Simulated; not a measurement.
# YOs2Si2 (I4/mmm): the equilibrium volume

At what volume is YOs2Si2 (I4/mmm) free of pressure? This structure was made by substitution into a known type, so it needn't be the compound's stable form.

Method: DFT PBEsol, scalar-relativistic, plane waves, PAW.

**1. The system as given**

The structure is tetragonal, space group I4/mmm (No. 139). Conventional cell: a = 4.123 Å, b = 4.123 Å, c = 9.788 Å, α = 90.00°, β = 90.00°, γ = 90.00°. Y (site symmetry 4/mmm) has 10 Si at 3.20 to 3.58 Å and 8 Os at 3.20 Å as nearest neighbours. Os (site symmetry -4m2) has 4 Si at 2.35 Å as nearest neighbours. Si (site symmetry 4mm) has 4 Os at 2.35 Å and 1 Si at 2.63 Å and 4 Y at 3.20 Å as nearest neighbours.

As a file:

```
Y Os Si
1.0
    -2.06147    2.06147    4.89414
     2.06147   -2.06147    4.89414
     2.06147    2.06147   -4.89414
Y Os Si
1 2 2
Direct
  0.00000 0.00000 0.00000
  0.75000 0.25000 0.50000
  0.25000 0.75000 0.50000
  0.36589 0.36589 0.00000
  0.63411 0.63411 0.00000
```

**2. The first run (PBEsol, 6×6×6 mesh)**

Contents of input.yaml:

```yaml
crystal:
  lattice:
    - [-2.0614683002, 2.0614683002, 4.8941354839]
    - [2.0614683002, -2.0614683002, 4.8941354839]
    - [2.0614683002, 2.0614683002, -4.8941354839]
  atoms:
    - { symbol: "Y", position: [0.0, 0.0, 0.0] }
    - { symbol: Os, position: [0.75, 0.25, 0.5] }
    - { symbol: Os, position: [0.25, 0.75, 0.5] }
    - { symbol: Si, position: [0.3658941283, 0.3658941283, 0.0] }
    - { symbol: Si, position: [0.6341058717, 0.6341058717, 0.0] }
basis:
  ecutwfc: 420
kpoints:
  mp_grid: { grid: [6, 6, 6] }
hamiltonian:
  xc: pbesol
scf:
  occupations: { method: gaussian, width: 0.1 }
output:
  forces: true
  stress: true
  eigenvalues: true
```

On the command line:

```
> dft run input.yaml --threads 8 --pin off --max-ram 14336MiB --backend cpu --events-out ev --progress --plain --runs-dir out
```

The log of the run (excerpt; [...] marks lines left out):

```text
Warning: RAYON_NUM_THREADS=8 ignored (pool sized by the plan → 8); use --threads N
[...]
Pseudopotentials: kind: paw
Pseudopotential: Y, paw, valence charge 11, recommended cutoff 420 eV (normal), Y.paw
Pseudopotential: Os, paw, valence charge 16, recommended cutoff 420 eV (normal), Os.paw
Pseudopotential: Si, paw, valence charge 4, recommended cutoff 420 eV (normal), Si.paw
Functional definition: PBEsol
[...]
Crystal: 5 atoms, lattice volume = 83.193 Å³
Basis set: ecut = 420 eV, 1661 PW (Γ), exchange–correlation on 80×80×80 points (8 copies of the dense FFT grid, shifted against one another)
Bands: 31, of which v1, the nominal top of the filled ones, is band 26 counted from 1 (25 counted from 0)
Symmetry: 16 space group operations
Space group: I4/mmm (ITA 139), of the structure as read, at distance tolerance 4.4e-5 Å
k-points: 30 of 216
[...]
SCF iter   1: F=—  HF=-27543.803804 eV  |F-HF|=—  |Δ(HF+E_count)|=         —  Δρ=4.39e-3  dr2=1.42e-2  ethr=1.77e-3  ⟨swp⟩=5.5  Hψ=3709  notcnv=0
[...]
SCF iter   6: F=-27543.800843 eV  HF=-27543.800843 eV  |F-HF|=1.75e-8  |Δ(HF+E_count)|=   6.70e-8  Δρ=4.17e-6  dr2=2.67e-8  ethr=1.96e-10  ⟨swp⟩=7.2  Hψ=3819  notcnv=0
[...]
SCF converged after 6 iterations
Free energy (F): -27543.800843 eV
[...]
E sigma→0 (E₀):  -27543.795931 eV
Entropy (-TS):   -0.009825 eV (-1.965 meV/atom)
Fermi energy:    15.510873 eV
[...]
--- Forces (eV/Å), atoms counted from 1 ---
  atom   1  Y      0.00000000     0.00000000    -0.00000000
  atom   2  Os     0.00000000     0.00000000     0.00000000
  atom   3  Os     0.00000000    -0.00000000     0.00000000
  atom   4  Si     0.00000000    -0.00000000     0.96135547
  atom   5  Si    -0.00000000    -0.00000000    -0.96135547
[...]
--- Stress (GPa, compression-positive) ---
        2.687600       0.000000       0.000000
        0.000000       2.687600      -0.000000
       -0.000000       0.000000      -3.068541
  P = ⅓ Tr σ = 0.7689 GPa (7.689 kbar)
--- Band table (eV; the first three rows and the last of 30) ---
[...]
```

Wall time 0.53 s (8 threads of Intel Xeon 6975P-C (Granite Rapids), shared host); peak memory 0.58 GiB.

Read off: volume 16.639 Å³/atom, pressure 0.77 GPa, metallic.

**3. Full relaxation (PBEsol, 6×6×6 mesh)**

Changes to input.yaml since step 2:

```diff
@@ -23 +23,6 @@
   eigenvalues: true
+relax:
+  adjacent_minimum: "off"
+  f_tol: 0.05
+  max_steps: 50
+  cell: { stress_tol: 0.5 }
```

On the command line:

```
> dft run input.yaml --threads 8 --pin off --max-ram 14336MiB --backend cpu --events-out ev --progress --plain --runs-dir out
```

The log of the run:

```text
Warning: RAYON_NUM_THREADS=8 ignored (pool sized by the plan → 8); use --threads N
Engine: dft, x86_64-unknown-linux-gnu
[... 5 set-up lines as earlier in the session ...]
  exchange = pbesol_x
  correlation = pbesol_c
Crystal: 5 atoms, lattice volume = 83.193 Å³
Basis set: ecut = 420 eV, 1661 PW (Γ), exchange–correlation on 80×80×80 points (8 copies of the dense FFT grid, shifted against one another)
Bands: 31, of which v1, the nominal top of the filled ones, is band 26 counted from 1 (25 counted from 0)
[... 2 set-up lines as earlier in the session ...]
k-points: 30 of 216
Non-local potential: Y, projectors of the file, l = 0: 3, l = 1: 2, l = 2: 2, l = 3: 1
Non-local potential: Os, projectors of the file, l = 0: 3, l = 1: 2, l = 2: 2, l = 3: 1
Non-local potential: Si, projectors of the file, l = 0: 2, l = 1: 2, l = 2: 2
PAW form: soft (Blöchl's): semilocal exchange-correlation on the pseudo side does not see the compensation charge
PAW frozen core: Y, regenerated for the run's functional, and the local potential with it (the file was generated under x = pbe(κ = 0.804, μ = 0.2195149727645171), c = pbe(β = 0.06672455060314922))
PAW frozen core: Os, regenerated for the run's functional, and the local potential with it (the file was generated under x = pbe(κ = 0.804, μ = 0.2195149727645171), c = pbe(β = 0.06672455060314922))
PAW frozen core: Si, regenerated for the run's functional, and the local potential with it (the file was generated under x = pbe(κ = 0.804, μ = 0.2195149727645171), c = pbe(β = 0.06672455060314922))
PAW one-centre angular grid: Y, 590 points (default); XC on 64 Gauss nodes
PAW one-centre angular grid: Os, 590 points (default); XC on 64 Gauss nodes
PAW one-centre angular grid: Si, 110 points (default); XC on 64 Gauss nodes
Initial density: superposition of atomic densities (neutral atoms: chi_scale 0, normalization atom), corrected by the library's trained network
Initial wavefunctions: pseudopotential atomic-orbital guess
Functional: x = pbesol(κ = 0.804, μ = 0.12345679012345678), c = pbesol(β = 0.046)
SCF iter   1: F=—  HF=-27543.803806 eV  |F-HF|=—  |Δ(HF+E_count)|=         —  Δρ=4.39e-3  dr2=1.42e-2  ethr=1.77e-3  ⟨swp⟩=5.5  Hψ=3709  notcnv=0
preconditioner: auto → Kerker (q_TF=auto, 2.515 Å⁻¹)  [metal: Δε(μ)=0.009 eV  Ē_g=9.653 eV  σ=0.100 eV  W_gap=0.05  n_scr=30 (ndim 8)  ℏωp=23.4 eV  f_vac=0.000  D(μ)=1.89/eV (n_scr^D=10)]
SCF iter   2: F=—  HF=-27543.801984 eV  |F-HF|=—  |Δ(HF+E_count)|=   1.82e-3  Δρ=2.39e-3  dr2=4.63e-3  ethr=2.79e-5  ⟨swp⟩=1.9  Hψ=1261  notcnv=0
SCF iter   3: F=—  HF=-27543.800863 eV  |F-HF|=—  |Δ(HF+E_count)|=   1.12e-3  Δρ=3.06e-4  dr2=1.15e-4  ethr=9.08e-6  ⟨swp⟩=2.0  Hψ=1292  notcnv=0
SCF iter   4: F=—  HF=-27543.800832 eV  |F-HF|=—  |Δ(HF+E_count)|=   3.09e-5  Δρ=7.18e-5  dr2=8.64e-6  ethr=2.25e-7  ⟨swp⟩=2.0  Hψ=1296  notcnv=0
SCF iter   5: F=—  HF=-27543.800843 eV  |F-HF|=—  |Δ(HF+E_count)|=   1.12e-5  Δρ=1.77e-5  dr2=3.36e-7  ethr=1.69e-8  ⟨swp⟩=2.0  Hψ=1123  notcnv=0
SCF iter   6: F=-27543.800843 eV  HF=-27543.800843 eV  |F-HF|=1.74e-8  |Δ(HF+E_count)|=   6.70e-8  Δρ=4.17e-6  dr2=2.66e-8  ethr=1.96e-10  ⟨swp⟩=7.2  Hψ=3835  notcnv=0
SCF 1 converged in 6 iterations: F = -27543.800843 eV  dr2 = 2.66e-8
relax step   1: F+E_penalty+E_count = -27543.80084328 eV  Δ(F+E_penalty+E_count) = +0.000e0 eV  max|allowed force component| = 9.614e-1 eV/Å  Δτ_max = 0.0000 Å  P = +0.769 GPa  Ω = 83.193 Å³  (6 SCF iters, dr2 threshold 1.00e-7 eV, accepted)
[... 14 lines left out ...]
relax step   2: F+E_penalty+E_count = -27543.87676985 eV  Δ(F+E_penalty+E_count) = -7.593e-2 eV  max|allowed force component| = 1.532e-1 eV/Å  Δτ_max = 0.0467 Å  P = +1.108 GPa  Ω = 81.759 Å³  energy of the carried Pulay correction = +3.360e-4 eV  (6 SCF iters, dr2 threshold 5.00e-7 eV, accepted)
[... 12 lines left out ...]
relax step   3: F+E_penalty+E_count = -27543.88147275 eV  Δ(F+E_penalty+E_count) = -4.703e-3 eV  max|allowed force component| = 2.459e-2 eV/Å  Δτ_max = 0.0101 Å  P = -0.539 GPa  Ω = 82.361 Å³  energy of the carried Pulay correction = +1.943e-4 eV  (6 SCF iters, dr2 threshold 5.00e-7 eV, accepted)
[... 12 lines left out ...]
relax step   4: F+E_penalty+E_count = -27543.88188533 eV  Δ(F+E_penalty+E_count) = -4.126e-4 eV  max|allowed force component| = 4.970e-3 eV/Å  Δτ_max = 0.0009 Å  P = +0.091 GPa  Ω = 82.092 Å³  energy of the carried Pulay correction = +2.573e-4 eV  (6 SCF iters, dr2 threshold 5.00e-7 eV, accepted)
[... 15 lines left out ...]
relax step   5: F+E_penalty+E_count = -27543.88166799 eV  Δ(F+E_penalty+E_count) = +2.173e-4 eV  max|allowed force component| = 4.971e-3 eV/Å  Δτ_max = 0.0000 Å  P = +0.091 GPa  Ω = 82.092 Å³  stress off target by 1.11e-1 GPa  SCF on the basis re-selected at this cell (its energy is not comparable with the rows above)  (7 SCF iters)
basis re-selected at this cell: Δ(F+E_penalty+E_count) = +2.173e-4 eV, ΔP = -0.000 GPa vs the last step (what re-selecting the basis moved, of the pressure what is left beyond the Pulay correction that the steps carried, after the strain that the cell walked since its last selection, with what the two solves' SCF thresholds leave and, on support functions, any second-order correction that the steps lacked; it is no measure of the basis error at this ecutwfc). This SCF's stress stands 1.11e-1 GPa from its target on what of the cell is left free (relax.cell.stress_tol is 5.00e-1 GPa) and its largest allowed force component is 4.97e-3 eV/Å (relax.f_tol is 5.00e-2 eV/Å): within both
SCF converged after 7 iterations
Free energy (F): -27543.881668 eV
Harris-Foulkes:  -27543.881668 eV  (|F-HF|=3.64e-12)
Internal energy: -27543.869622 eV  (E = F + TS)
E sigma→0 (E₀):  -27543.875645 eV
Entropy (-TS):   -0.012046 eV (-2.409 meV/atom)
Fermi energy:    15.722160 eV
--- Per-component energies (eV) ---
  E_band       = -395.077378
  E_kinetic    = 1525.301269
  E_local      = -3528.846566  (includes V_loc(G=0)·N_el)
  E_nonlocal   = 105.444740
  E_hartree    = 1427.993283
  E_xc         = -817.603622
  E_vxc        = -867.265035  (∫ρ·V_xc dr)
  E_paw        = -21532.490425  (= ΣΔE_a)
  E_vpaw       = -485.698241  (= ΣTr[D̂ρ^β])
  E_aug_tail   = -0.000112  (compensation charges beyond the density's cutoff)
  E_ewald      = -4724.375949
  E_core_change = 0.707760  (= ΣΔE_core)
  E_smearing   = -0.012046  (= −TS)
  E_closure    = 0.000000  (closes the sum)
  Σ components = -27543.881668   (vs F -27543.881668, Δ=0.00e0)
--- Forces (eV/Å), atoms counted from 1 ---
  atom   1  Y      0.00000000    -0.00000000     0.00000000
  atom   2  Os    -0.00000000     0.00000000     0.00000000
  atom   3  Os     0.00000000     0.00000000    -0.00000000
  atom   4  Si     0.00000000     0.00000000    -0.00497062
  atom   5  Si    -0.00000000     0.00000000     0.00497062
  max |Σ_I F_I| component: 3.90e-17 eV/Å
--- Stress (GPa, compression-positive) ---
        0.111150      -0.000000       0.000000
       -0.000000       0.111150      -0.000000
        0.000000       0.000000       0.049656
  P = ⅓ Tr σ = 0.0907 GPa (0.907 kbar)
--- Band table (eV; the first three rows and the last of 30) ---
  k-point 0: bands = ["-69.6005", "-69.5767", "-29.2583", "-29.2583", "-29.0183", "-29.0092", "-29.0092", "-28.9604", "-26.3311", "-6.4068", "-6.4068", "-6.3380", "4.4807", "7.8452", "9.4201", "11.3396", "11.3396", "11.3619", "13.4244", "13.8999", "13.8999", "14.6469", "14.9013", "15.3271", "15.3271", "15.4111", "16.1677", "18.1250", "18.8019", "19.1522", "19.1522"]
[... 3 lines left out ...]
--- Relaxed structure (4 steps of the walk, 4 accepted, 1 SCFs on fresh bases) ---
  F+E_penalty+E_count = -27543.88166799 eV   max|allowed force component| = 4.971e-3 eV/Å   (the final SCF, on the basis selected at the relaxed cell)
  cell:  # Å, volume = 82.0925 Å³
    - [-2.068864118335744, 2.068864118335744, 4.794899352621147]
    - [2.068864118335744, -2.068864118335744, 4.794899352621147]
    - [2.068864118335744, 2.068864118335744, -4.794899352621147]
  atoms:
    - { symbol: Y, position: [-1.1076544325878925e-19, -1.1076544325878923e-19, -1.5765494821521877e-35] }
    - { symbol: Os, position: [0.7500000000000002, 0.25, 0.5000000000000001] }
    - { symbol: Os, position: [0.25, 0.7500000000000002, 0.5000000000000001] }
    - { symbol: Si, position: [0.3717927682625721, 0.3717927682625721, -3.9121783445998735e-35] }
    - { symbol: Si, position: [0.628207231737428, 0.628207231737428, -2.7443639133760303e-35] }
```

It took 2.4 s on 8 threads of Intel Xeon 6975P-C (Granite Rapids), shared host; peak memory 0.61 GiB.

The steps of the relaxation:

```
step  energy from step 1 (meV/atom)  largest force component (eV/Å)  pressure (GPa)  volume (Å³/atom)
   1                            0.0                           0.961            0.77            16.639
   2                          -15.2                           0.153            1.11            16.352
   3                          -16.1                           0.025           -0.54            16.472
   4                          -16.2                           0.005            0.09            16.418
   5                          -16.2                           0.005            0.09            16.418
```

Step 1 is the start. Step 5 repeats the geometry before it on a plane-wave basis chosen anew for the final cell, which leaves the energy as it was.

This gives: volume 16.418 Å³/atom, pressure 0.09 GPa, no gap.

**4. Relaxing cell and atoms**

Contents of input.yaml:

```yaml
crystal:
  lattice:
    - [-2.0688641183, 2.0688641183, 4.7948993526]
    - [2.0688641183, -2.0688641183, 4.7948993526]
    - [2.0688641183, 2.0688641183, -4.7948993526]
  atoms:
    - { symbol: "Y", position: [0.0, 0.0, 0.0] }
    - { symbol: Os, position: [0.75, 0.25, 0.5] }
    - { symbol: Os, position: [0.25, 0.75, 0.5] }
    - { symbol: Si, position: [0.3717927683, 0.3717927683, 0.0] }
    - { symbol: Si, position: [0.6282072317, 0.6282072317, 0.0] }
basis:
  ecutwfc: 420
kpoints:
  mp_grid: { grid: [10, 10, 10] }
hamiltonian:
  xc: pbesol
scf:
  occupations: { method: gaussian, width: 0.05 }
output:
  forces: true
  stress: true
  eigenvalues: true
  write_density: true
  write_potential: true
  elf: true
  volumetric_format: npy
relax:
  adjacent_minimum: "off"
  f_tol: 0.01
  max_steps: 50
  cell: { stress_tol: 0.1 }
```

On the command line:

```
> dft run input.yaml --threads 8 --pin off --max-ram 14336MiB --backend cpu --events-out ev --progress --plain --runs-dir out
```

The log of the run (excerpt; [...] marks lines left out):

```text
Warning: RAYON_NUM_THREADS=8 ignored (pool sized by the plan → 8); use --threads N
[...]
[... 5 set-up lines as earlier in the session ...]
[...]
Crystal: 5 atoms, lattice volume = 82.092 Å³
Basis set: ecut = 420 eV, 1629 PW (Γ), exchange–correlation on 80×80×80 points (8 copies of the dense FFT grid, shifted against one another)
Bands: 31, of which v1, the nominal top of the filled ones, is band 26 counted from 1 (25 counted from 0)
[... 1 set-up line as earlier in the session ...]
Space group: I4/mmm (ITA 139), of the structure as read, at distance tolerance 4.3e-5 Å
k-points: 102 of 1000
[...]
        0.000000       0.028948      -0.000000
        0.000000       0.000000       0.048457
  P = ⅓ Tr σ = 0.0355 GPa (0.355 kbar)
--- Band table (eV; the first three rows and the last of 102) ---
[...]
--- Relaxed structure (4 steps of the walk, 4 accepted, 1 SCFs on fresh bases) ---
  F+E_penalty+E_count = -27543.87172969 eV   max|allowed force component| = 2.265e-3 eV/Å   (the final SCF, on the basis selected at the relaxed cell)
  cell:  # Å, volume = 82.0083 Å³
    - [-2.0616175532148824, 2.0616175532148824, 4.823714465412917]
    - [2.0616175532148824, -2.0616175532148824, 4.823714465412917]
    - [2.0616175532148824, 2.0616175532148824, -4.823714465412917]
  atoms:
    - { symbol: Y, position: [-1.1305786553138116e-21, -1.1305786553137256e-21, 6.523655091225319e-35] }
    - { symbol: Os, position: [0.75, 0.2500000000000001, 0.49999999999999994] }
    - { symbol: Os, position: [0.2500000000000001, 0.75, 0.49999999999999994] }
    - { symbol: Si, position: [0.3730144071524372, 0.3730144071524372, 2.290797977475877e-35] }
    - { symbol: Si, position: [0.6269855928475631, 0.6269855928475631, 7.643185448280664e-36] }
```

Wall time 6 s (8 threads of Intel Xeon 6975P-C (Granite Rapids), shared host); peak memory 0.71 GiB.

Step by step:

```
step  energy from step 1 (meV/atom)  largest force component (eV/Å)  pressure (GPa)  volume (Å³/atom)
   1                            0.0                           0.137            0.12            16.418
   2                           -0.7                           0.042            0.14            16.401
   3                           -0.7                           0.004           -0.15            16.418
   4                           -0.7                           0.002            0.04            16.402
   5                           -0.7                           0.002            0.04            16.402
```

Step 1 is the start. Step 5 repeats the geometry before it on a plane-wave basis chosen anew for the final cell, which leaves the energy as it was. The run keeps the 16 symmetry operations that it found, so it can't reach a distortion that breaks them.

In short: volume 16.402 Å³/atom, pressure 0.04 GPa, a metal on this mesh.

**5. Pressure against volume so far**

```
step   level      mesh  relaxed  volume (Å³/atom)  pressure (GPa)
   2  PBEsol     6×6×6  nothing            16.639            0.77
   3  PBEsol     6×6×6      all            16.418            0.09
   4  PBEsol  10×10×10      all            16.402            0.04
```

The cell before and after:

| cell as typed | before | after | change |
| --- | --- | --- | --- |
| a (Å) | 5.697 | 5.636 | -1.1 % |
| b (Å) | 5.697 | 5.636 | -1.1 % |
| c (Å) | 5.697 | 5.636 | -1.1 % |
| α (°) | 137.57 | 137.09 | -0.48° |
| β (°) | 137.57 | 137.09 | -0.48° |
| γ (°) | 61.56 | 62.30 | +0.74° |
| volume (Å³/atom) | 16.639 | 16.402 | -1.4 % |
| shortest distance (Å) | 2.353 | 2.379 | +1.1 % |
| space group | I4/mmm | I4/mmm | same |

**6. Results**

```
         quantity                                                                      value
           volume                                                             16.402 Å³/atom
         pressure                                                                   0.04 GPa
conventional cell  a = 4.123 Å, b = 4.123 Å, c = 9.647 Å, α = 90.00°, β = 90.00°, γ = 90.00°
  gap on the mesh                                                               none (metal)
```

What this shows: From the first run shown, the volume went from 16.64 to 16.40 Å³/atom (-1.4 %) in 3 runs, where the pressure is zero within 0.04 GPa. Spin–orbit coupling is left out, though the cell holds Os; in elements this heavy it can shift levels and gaps by tenths of an eV.
